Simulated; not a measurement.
Relaxing palladium (A15)

All numbers below come from DFT, BLYP, plane waves (420 eV) with PAW, scalar-relativistic. (PAW data from PBE, frozen cores regenerated.)

k-point mesh 5×5×5, Fermi-Dirac smearing 0.05 eV, starting moments 0.50 ×8 μB. Cell and atoms relax.

Starting structure:

```
Pd
1.0
     4.90084    0.00000    0.00000
     0.00000    4.90084    0.00000
     0.00000    0.00000    4.90084
Pd
8
Direct
  0.00000 0.00000 0.00000
  0.50000 0.50000 0.50000
  0.25000 0.00000 0.50000
  0.75000 0.00000 0.50000
  0.50000 0.25000 0.00000
  0.50000 0.75000 0.00000
  0.00000 0.50000 0.25000
  0.00000 0.50000 0.75000
```

Question: What cell does the relaxation end in?

Answer: Pm-3n with a = 5.122 Å; 16.80 Å³ per atom against 14.71 at the start (14.2 %).

Question: How much energy does the relaxation gain?

Answer: 135.9 meV per atom.

Path of the relaxation (the plane waves are chosen anew near the end, which can shift the energy a little):

```json
{"step": "0", "E − E(final) (meV/atom)": "135.93", "V (Å³/atom)": "14.714", "P (GPa)": "24.13", "max force (eV/Å)": "0.000"}
{"step": "1", "E − E(final) (meV/atom)": "1.71", "V (Å³/atom)": "16.972", "P (GPa)": "-1.39", "max force (eV/Å)": "0.000"}
{"step": "2", "E − E(final) (meV/atom)": "0.90", "V (Å³/atom)": "16.831", "P (GPa)": "-0.35", "max force (eV/Å)": "0.000"}
{"step": "3", "E − E(final) (meV/atom)": "0.83", "V (Å³/atom)": "16.786", "P (GPa)": "0.00", "max force (eV/Å)": "0.000"}
{"step": "4", "E − E(final) (meV/atom)": "0.00", "V (Å³/atom)": "16.786", "P (GPa)": "0.08", "max force (eV/Å)": "0.000"}
{"step": "5", "E − E(final) (meV/atom)": "0.00", "V (Å³/atom)": "16.797", "P (GPa)": "0.00", "max force (eV/Å)": "0.000"}
{"step": "6", "E − E(final) (meV/atom)": "0.00", "V (Å³/atom)": "16.797", "P (GPa)": "0.00", "max force (eV/Å)": "0.000"}
```

Question: Which magnetic state does it end in?

Answer: non-magnetic.

The BLYP relaxation behind this (8 atoms in its input) took 29 s of wall time on 4 threads of Arm Neoverse V1, with a peak memory of 0.61 GiB. The command was `dft run input.yaml --threads 4 --pin off --max-ram 8192MiB --backend cpu --events-out ev --progress --plain --runs-dir out`. The host was shared with other jobs. The program was a development build.
